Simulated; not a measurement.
Input and command of a plane-wave DFT calculation:

```yaml
crystal:
  lattice:
    - [0.0, 3.5437759523, 3.5437759523]
    - [3.5437759523, 0.0, 3.5437759523]
    - [3.5437759523, 3.5437759523, 0.0]
  atoms:
    - { symbol: Sn, position: [0.0, 0.0, 0.0] }
    - { symbol: Pb, position: [0.25, 0.25, 0.25] }
basis:
  ecutwfc: 420
kpoints:
  mp_grid: { grid: [4, 4, 4] }
hamiltonian:
  xc: lda
scf:
  occupations: { method: gaussian, width: 0.05 }
output:
  forces: true
  stress: true
  eigenvalues: true
```

```bash
dft run input.yaml --threads 1 --pin off --max-ram 1228MiB --backend cpu --events-out ev --progress --plain --runs-dir out
```

Processor: Arm Neoverse N1, 1 thread, on a host shared with other jobs.

How long does it run, and how much memory does it take?

About 3.1 s on 1 thread of Arm Neoverse N1, on a shared host, peak memory 0.31 GiB. It solves 18 bands at 8 k points (the mesh reduced by the symmetry that the task leaves, which can be less than the crystal's) with about 1807 plane waves, in 8 SCF iterations.
